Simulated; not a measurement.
# PaAs (rocksalt): the equilibrium volume, part 2 of 2

Aim: the volume at which the pressure of PaAs (rocksalt) vanishes. This structure was made by substitution into a known type, so it needn't be the compound's stable form.

DFT PBE, scalar-relativistic, plane waves, PAW. Earlier steps stand in the parts before.

## Step 8: Volume 24.264 Å³/atom (PBE, 6×6×6 mesh)

The input, input.yaml:

```yaml
crystal:
  lattice:
    - [0.0, 2.8950411606, 2.8950411606]
    - [2.8950411606, 0.0, 2.8950411606]
    - [2.8950411606, 2.8950411606, 0.0]
  atoms:
    - { symbol: Pa, position: [0.5, 0.5, 0.5], spin: 0.05 }
    - { symbol: As, position: [0.0, 0.0, 0.0] }
basis:
  ecutwfc: 420
  ecutrho_ratio: 4
kpoints:
  mp_grid: { grid: [6, 6, 6] }
hamiltonian:
  xc: pbe
scf:
  occupations: { method: gaussian, width: 0.05 }
output:
  forces: true
  stress: true
  eigenvalues: true
  populations: true
magnetization:
  spin_polarized: true
```

On the command line:

```sh
$ dft run input.yaml --threads 2 --pin off --max-ram 3072MiB --backend cpu --events-out ev --progress --plain --runs-dir out
```

Standard output, cut to the lines that bear on the results:

```text
Warning: where an SCF of this run starts from atoms to list the orders of its open shells, Pa (site 0, from 0) starts with 1.24 μB on its 5f shell, in the place of the 0.05 μB that the deck gives it: an open f shell starts with all that it can hold by Hund's first rule. To start from [...]
Warning: RAYON_NUM_THREADS=2 ignored (pool sized by the plan → 2); use --threads N
Pa: projections on atomic orbitals take those of the free atom [Xe 4f14 5d10] 5f2 6s2 6p6 6d1 7s2, of charge +0.00 (hamiltonian.pseudopotentials.projection_atoms); the dataset's partial waves leave at most 6.5e-5 of an orbital's norm unspanned inside its sphere
band count auto-derived: 24 (N_el = 28.0; filled up to band 14; 19 by the electrons, moments and atoms)
[...]
Pseudopotentials: kind: paw
Pseudopotential: Pa, paw, valence charge 13, recommended cutoff 420 eV (normal), Pa.paw
Pseudopotential: As, paw, valence charge 15, recommended cutoff 420 eV (normal), As.paw
Functional definition: PBE
[...]
Crystal: 2 atoms, lattice volume = 48.528 Å³
Basis set: ecut = 420 eV, 941 PW (Γ), exchange–correlation on 60×60×60 points (8 copies of the dense FFT grid, shifted against one another)
[...]
WARN: the starting moments were not kept: the SCF closed with an absolute magnetisation of 1.0e-6 μB, where they sum to 0.05 μB in size (1 site). That is at most 0.1 of that sum. Measured as dr2_m measures the in/out step, that magnetisation stands 1.2e-13 eV from none, at or under the [...]
SCF converged after 12 iterations
Magnetization: 0.0000 μB (14.0000 up, 14.0000 down)
Absolute magnetization: 0.0000 μB (∫|ρ↑−ρ↓|, with the PAW one-centre terms)
Spin contamination: 0.0000 ħ² per cell (⟨S²⟩ above its minimum at these occupations)
Per-site moments (μB) at R_I (Å): [(4.1659161653280796e-7, 1.1942044787475001), (7.414680861089042e-8, 1.1942044787475001)]
Free energy (F): -18506.080984 eV
[...]
E sigma→0 (E₀):  -18506.078049 eV
Entropy (-TS):   -0.005869 eV (-2.934 meV/atom)
Fermi energy:    15.110425 eV
[...]
--- Forces (eV/Å), atoms counted from 1 ---
  atom   1  Pa     0.00000000    -0.00000000    -0.00000000
  atom   2  As    -0.00000000     0.00000000    -0.00000000
[...]
--- Stress (GPa, compression-positive) ---
        0.041693      -0.000000       0.000000
       -0.000000       0.041693      -0.000000
        0.000000       0.000000       0.041693
  P = ⅓ Tr σ = 0.0417 GPa (0.417 kbar)
--- Band table (eV; the first three rows and the last of 32) ---
[... band rows left out ...]
[...]
--- Löwdin populations: 2 sites ---
  site symbol       q [e]    m [muB]
     0     Pa     13.1240     0.0000
     1     As     14.8312     0.0000
  spilling = 0.001600 (of n_electrons = 28.000000)
```

It took 2.6 s on 2 threads of Arm Neoverse V1, shared host; peak memory 0.34 GiB.

Read off: volume 24.264 Å³/atom, pressure 0.04 GPa, metallic, no moment left.

## Step 9: The same volume on a finer mesh

input.yaml, as its differences from that of step 8:

```diff
@@ -12,3 +12,3 @@
 kpoints:
-  mp_grid: { grid: [6, 6, 6] }
+  mp_grid: { grid: [10, 10, 10] }
 hamiltonian:
@@ -17,2 +17,3 @@
   occupations: { method: gaussian, width: 0.05 }
+  lower_state_search: "off"
 output:
@@ -24 +25,7 @@
   spin_polarized: true
+checkpoint:
+  read: start.run
+  write: ck
+  compress: false
+  write_wavefunctions: false
+  write_every: 100000
```

It reads its starting density from start.run, saved by an earlier run on this cell.

On the command line:

```sh
$ dft run input.yaml --threads 2 --pin off --max-ram 3072MiB --backend cpu --events-out ev --progress --plain --runs-dir out
```

Standard output, cut to the lines that bear on the results:

```text
Warning: RAYON_NUM_THREADS=2 ignored (pool sized by the plan → 2); use --threads N
Pa: projections on atomic orbitals take those of the free atom [Xe 4f14 5d10] 5f2 6s2 6p6 6d1 7s2, of charge +0.00 (hamiltonian.pseudopotentials.projection_atoms); the dataset's partial waves leave at most 6.5e-5 of an orbital's norm unspanned inside its sphere
band count auto-derived: 24 (N_el = 28.0; filled up to band 14; 19 by the electrons, moments and atoms)
[...]
Pseudopotentials: kind: paw
Pseudopotential: Pa, paw, valence charge 13, recommended cutoff 420 eV (normal), Pa.paw
Pseudopotential: As, paw, valence charge 15, recommended cutoff 420 eV (normal), As.paw
Functional definition: PBE
[...]
Crystal: 2 atoms, lattice volume = 48.528 Å³
Basis set: ecut = 420 eV, 941 PW (Γ), exchange–correlation on 60×60×60 points (8 copies of the dense FFT grid, shifted against one another)
Bands: 24, of which v1, the nominal top of the filled ones, is band 14 counted from 1 (13 counted from 0)
Symmetry: 48 space group operations
[...]
WARN: the starting moments were not kept: the SCF closed with an absolute magnetisation of 7.7e-8 μB, where they sum to 0.05 μB in size (1 site). That is at most 0.1 of that sum. Measured as dr2_m measures the in/out step, that magnetisation stands 5.3e-16 eV from none, at or under the [...]
SCF converged after 5 iterations
Magnetization: 0.0000 μB (14.0000 up, 14.0000 down)
Absolute magnetization: 0.0000 μB (∫|ρ↑−ρ↓|, with the PAW one-centre terms)
Spin contamination: 0.0000 ħ² per cell (⟨S²⟩ above its minimum at these occupations)
Per-site moments (μB) at R_I (Å): [(1.0271068860026449e-8, 1.1942044787475001), (-1.4962153482519592e-8, 1.1942044787475001)]
Free energy (F): -18506.091049 eV
[...]
E sigma→0 (E₀):  -18506.089659 eV
Entropy (-TS):   -0.002780 eV (-1.390 meV/atom)
Fermi energy:    15.153794 eV
[...]
--- Forces (eV/Å), atoms counted from 1 ---
  atom   1  Pa     0.00000000    -0.00000000     0.00000000
  atom   2  As    -0.00000000     0.00000000     0.00000000
[...]
--- Stress (GPa, compression-positive) ---
       -0.055834      -0.000000       0.000000
       -0.000000      -0.055834      -0.000000
        0.000000       0.000000      -0.055834
  P = ⅓ Tr σ = -0.0558 GPa (-0.558 kbar)
--- Band table (eV; the first three rows and the last of 94) ---
[... band rows left out ...]
[...]
--- Löwdin populations: 2 sites ---
  site symbol       q [e]    m [muB]
     0     Pa     13.1233     0.0000
     1     As     14.8306    -0.0000
  spilling = 0.001645 (of n_electrons = 28.000000)
```

Wall time 3.1 s (2 threads of Arm Neoverse V1, shared host); peak memory 0.37 GiB.

In short: volume 24.264 Å³/atom, pressure -0.06 GPa, no gap, no moment left.

## Step 10: Stepping to 24.167 Å³/atom

The input, input.yaml:

```yaml
crystal:
  lattice:
    - [0.0, 2.8911759475, 2.8911759475]
    - [2.8911759475, 0.0, 2.8911759475]
    - [2.8911759475, 2.8911759475, 0.0]
  atoms:
    - { symbol: Pa, position: [0.5, 0.5, 0.5], spin: 0.05 }
    - { symbol: As, position: [0.0, 0.0, 0.0] }
basis:
  ecutwfc: 420
  ecutrho_ratio: 4
kpoints:
  mp_grid: { grid: [10, 10, 10] }
hamiltonian:
  xc: pbe
scf:
  occupations: { method: gaussian, width: 0.05 }
output:
  forces: true
  stress: true
  eigenvalues: true
  populations: true
magnetization:
  spin_polarized: true
```

On the command line:

```sh
$ dft run input.yaml --threads 2 --pin off --max-ram 3072MiB --backend cpu --events-out ev --progress --plain --runs-dir out
```

Standard output, cut to the lines that bear on the results:

```text
Warning: where an SCF of this run starts from atoms to list the orders of its open shells, Pa (site 0, from 0) starts with 1.24 μB on its 5f shell, in the place of the 0.05 μB that the deck gives it: an open f shell starts with all that it can hold by Hund's first rule. To start from [...]
Warning: RAYON_NUM_THREADS=2 ignored (pool sized by the plan → 2); use --threads N
Pa: projections on atomic orbitals take those of the free atom [Xe 4f14 5d10] 5f2 6s2 6p6 6d1 7s2, of charge +0.00 (hamiltonian.pseudopotentials.projection_atoms); the dataset's partial waves leave at most 6.5e-5 of an orbital's norm unspanned inside its sphere
band count auto-derived: 24 (N_el = 28.0; filled up to band 14; 19 by the electrons, moments and atoms)
[...]
Pseudopotentials: kind: paw
Pseudopotential: Pa, paw, valence charge 13, recommended cutoff 420 eV (normal), Pa.paw
Pseudopotential: As, paw, valence charge 15, recommended cutoff 420 eV (normal), As.paw
Functional definition: PBE
[...]
Crystal: 2 atoms, lattice volume = 48.334 Å³
Basis set: ecut = 420 eV, 941 PW (Γ), exchange–correlation on 60×60×60 points (8 copies of the dense FFT grid, shifted against one another)
[...]
WARN: the starting moments were not kept: the SCF closed with an absolute magnetisation of 1.6e-6 μB, where they sum to 0.05 μB in size (1 site). That is at most 0.1 of that sum. Measured as dr2_m measures the in/out step, that magnetisation stands 3.1e-13 eV from none, at or under the [...]
SCF converged after 11 iterations
Magnetization: -0.0000 μB (14.0000 up, 14.0000 down)
Absolute magnetization: 0.0000 μB (∫|ρ↑−ρ↓|, with the PAW one-centre terms)
Spin contamination: 0.0000 ħ² per cell (⟨S²⟩ above its minimum at these occupations)
Per-site moments (μB) at R_I (Å): [(-6.405225604040291e-7, 1.1926100783437499), (3.616667594524748e-7, 1.1926100783437499)]
Free energy (F): -18506.090843 eV
[...]
E sigma→0 (E₀):  -18506.089461 eV
Entropy (-TS):   -0.002765 eV (-1.382 meV/atom)
Fermi energy:    15.222628 eV
[...]
--- Forces (eV/Å), atoms counted from 1 ---
  atom   1  Pa     0.00000000     0.00000000    -0.00000000
  atom   2  As    -0.00000000     0.00000000     0.00000000
[...]
--- Stress (GPa, compression-positive) ---
        0.412034      -0.000000       0.000000
       -0.000000       0.412034      -0.000000
        0.000000      -0.000000       0.412034
  P = ⅓ Tr σ = 0.4120 GPa (4.120 kbar)
--- Band table (eV; the first three rows and the last of 94) ---
[... band rows left out ...]
[...]
--- Löwdin populations: 2 sites ---
  site symbol       q [e]    m [muB]
     0     Pa     13.1285    -0.0000
     1     As     14.8253     0.0000
  spilling = 0.001649 (of n_electrons = 28.000000)
```

Run time: 5.3 s. Hardware: 2 threads of Arm Neoverse V1, shared host; peak memory 0.4 GiB.

Result: volume 24.167 Å³/atom, pressure 0.41 GPa, a metal on this mesh, no moment left.

## Step 11: Volume 24.252 Å³/atom

input.yaml, as its differences from that of step 10:

```diff
@@ -2,5 +2,5 @@
   lattice:
-    - [0.0, 2.8911759475, 2.8911759475]
-    - [2.8911759475, 0.0, 2.8911759475]
-    - [2.8911759475, 2.8911759475, 0.0]
+    - [0.0, 2.8945759431, 2.8945759431]
+    - [2.8945759431, 0.0, 2.8945759431]
+    - [2.8945759431, 2.8945759431, 0.0]
   atoms:
```

On the command line:

```sh
$ dft run input.yaml --threads 2 --pin off --max-ram 3072MiB --backend cpu --events-out ev --progress --plain --runs-dir out
```

Standard output, cut to the lines that bear on the results:

```text
Warning: where an SCF of this run starts from atoms to list the orders of its open shells, Pa (site 0, from 0) starts with 1.24 μB on its 5f shell, in the place of the 0.05 μB that the deck gives it: an open f shell starts with all that it can hold by Hund's first rule. To start from [...]
Warning: RAYON_NUM_THREADS=2 ignored (pool sized by the plan → 2); use --threads N
Pa: projections on atomic orbitals take those of the free atom [Xe 4f14 5d10] 5f2 6s2 6p6 6d1 7s2, of charge +0.00 (hamiltonian.pseudopotentials.projection_atoms); the dataset's partial waves leave at most 6.5e-5 of an orbital's norm unspanned inside its sphere
band count auto-derived: 24 (N_el = 28.0; filled up to band 14; 19 by the electrons, moments and atoms)
[...]
Pseudopotentials: kind: paw
Pseudopotential: Pa, paw, valence charge 13, recommended cutoff 420 eV (normal), Pa.paw
Pseudopotential: As, paw, valence charge 15, recommended cutoff 420 eV (normal), As.paw
Functional definition: PBE
[...]
Crystal: 2 atoms, lattice volume = 48.505 Å³
Basis set: ecut = 420 eV, 941 PW (Γ), exchange–correlation on 60×60×60 points (8 copies of the dense FFT grid, shifted against one another)
[...]
WARN: the starting moments were not kept: the SCF closed with an absolute magnetisation of 1.9e-6 μB, where they sum to 0.05 μB in size (1 site). That is at most 0.1 of that sum. Measured as dr2_m measures the in/out step, that magnetisation stands 4.3e-13 eV from none, at or under the [...]
SCF converged after 11 iterations
Magnetization: -0.0000 μB (14.0000 up, 14.0000 down)
Absolute magnetization: 0.0000 μB (∫|ρ↑−ρ↓|, with the PAW one-centre terms)
Spin contamination: 0.0000 ħ² per cell (⟨S²⟩ above its minimum at these occupations)
Per-site moments (μB) at R_I (Å): [(-7.814293291004574e-7, 1.19401257652875), (3.9944370828105547e-7, 1.19401257652875)]
Free energy (F): -18506.091055 eV
[...]
E sigma→0 (E₀):  -18506.089666 eV
Entropy (-TS):   -0.002778 eV (-1.389 meV/atom)
Fermi energy:    15.161996 eV
[...]
--- Forces (eV/Å), atoms counted from 1 ---
  atom   1  Pa     0.00000000    -0.00000000    -0.00000000
  atom   2  As    -0.00000000    -0.00000000    -0.00000000
[...]
--- Stress (GPa, compression-positive) ---
       -0.000102      -0.000000       0.000000
       -0.000000      -0.000102      -0.000000
        0.000000       0.000000      -0.000102
  P = ⅓ Tr σ = -0.0001 GPa (-0.001 kbar)
--- Band table (eV; the first three rows and the last of 94) ---
[... band rows left out ...]
[...]
--- Löwdin populations: 2 sites ---
  site symbol       q [e]    m [muB]
     0     Pa     13.1239    -0.0000
     1     As     14.8300     0.0000
  spilling = 0.001646 (of n_electrons = 28.000000)
```

Run time: 5.4 s. Hardware: 2 threads of Arm Neoverse V1, shared host; peak memory 0.39 GiB.

Result: volume 24.252 Å³/atom, pressure 0.00 GPa, a metal on this mesh, no moment left.

## Step 12: The way to zero pressure

```csv
step,level,mesh,relaxed,volume (Å³/atom),pressure (GPa)
2,PBE,6×6×6,nothing,32.197,-15.53
3,PBE,6×6×6,nothing,30.587,-15.52
4,PBE,6×6×6,nothing,29.058,-13.64
5,PBE,6×6×6,nothing,27.605,-11.00
6,PBE,6×6×6,nothing,26.224,-7.47
7,PBE,6×6×6,nothing,24.913,-2.84
8,PBE,6×6×6,nothing,24.264,0.04
9,PBE,10×10×10,nothing,24.264,-0.06
10,PBE,10×10×10,nothing,24.167,0.41
11,PBE,10×10×10,nothing,24.252,0.00
```

The cell before and after:

| cell as typed | before | after | change |
| --- | --- | --- | --- |
| a (Å) | 4.499 | 4.094 | -9.0 % |
| b (Å) | 4.499 | 4.094 | -9.0 % |
| c (Å) | 4.499 | 4.094 | -9.0 % |
| volume (Å³/atom) | 32.197 | 24.252 | -24.7 % |
| shortest distance (Å) | 3.181 | 2.895 | -9.0 % |
| space group | Fm-3m | Fm-3m | same |

## Step 13: Summary of results

This closing draws on all 2 parts. Changes of volume or cell count from the first structure of part 1.

```
         quantity                                                                      value
           volume                                                             24.252 Å³/atom
         pressure                                                                   0.00 GPa
conventional cell  a = 5.789 Å, b = 5.789 Å, c = 5.789 Å, α = 90.00°, β = 90.00°, γ = 90.00°
  gap on the mesh                                                               none (metal)
```

From the first run shown, the volume went from 32.20 to 24.25 Å³/atom (-24.7 %) in 10 runs, where the pressure is zero within 0.01 GPa. The largest moment went from 1.05 to 0.00 μB on the way, so the electronic state changed with volume. Spin–orbit coupling is left out, though the cell holds Pa; in elements this heavy it can shift levels and gaps by tenths of an eV. A run loses the moments it was seeded with; other starts can end magnetic.
